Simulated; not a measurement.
**What DFT gives for ZrS3**

```yaml
crystal:
  lattice:
    - [5.09465, 0.00000, 0.00000]
    - [0.00000, 3.55024, 0.00000]
    - [-1.16157, 0.00000, 8.82301]
  atoms:
    - { symbol: S, position: [0.88800, 0.75000, 0.16900] }
    - { symbol: S, position: [0.11200, 0.25000, 0.83100] }
    - { symbol: S, position: [0.45500, 0.75000, 0.17500] }
    - { symbol: S, position: [0.54500, 0.25000, 0.82500] }
    - { symbol: Zr, position: [0.71500, 0.25000, 0.34300] }
    - { symbol: Zr, position: [0.28500, 0.75000, 0.65700] }
    - { symbol: S, position: [0.76400, 0.75000, 0.55300] }
    - { symbol: S, position: [0.23600, 0.25000, 0.44700] }
```

The numbers come from plane-wave PAW DFT: r2SCAN, no spin polarisation, 500 eV, 5×7×3 Γ-centred k points, fermi-dirac occupations (width 0.1 eV). Nothing was relaxed.

- Electronic structure: The gap is 0.81 eV, indirect (the least direct gap found is 1.11 eV).
- Formation energy: -1.36 eV an atom against the elements' usual phases (free molecules for gases, crystals otherwise, with no correction for O₂ or N₂), so it is bound against them; other compounds may still compete. Relaxing would lower it.
- Band edges: Within 0.7 eV of the edges, the states project mainly on S p (84 %) and Zr d (13 %) below the gap and on S p (72 %) and Zr d (18 %) above it.
- Stress: The pressure is 3.3 GPa (compression positive), so with the atoms held at these fractions the cell would first expand; the forces are large, so a full relaxation may end otherwise. The principal stresses -3.1, 5.8, 7.3 GPa differ, so its shape would change too.
- Forces: The largest is on S3 (and as large on other atoms): 1.51 eV/Å, components (1.46, 0.00, -0.36). It makes 13° with the line to a nearest neighbour, S1 at 2.21 Å, pointing towards it.
- Charges: Bader charges in e: Zr +2.12, S -1.11 to -0.50. In the mean Zr gives up most and S takes most.

Origin: a known structure type with other elements, at an estimated volume, so it need not be a known compound. Caveats: atoms or cell far from equilibrium; the mesh misses a band edge that the path finds.

The run behind this (8 atoms in its input) took 1.7 min of wall time on one thread (processor not recorded). The program was a development build.
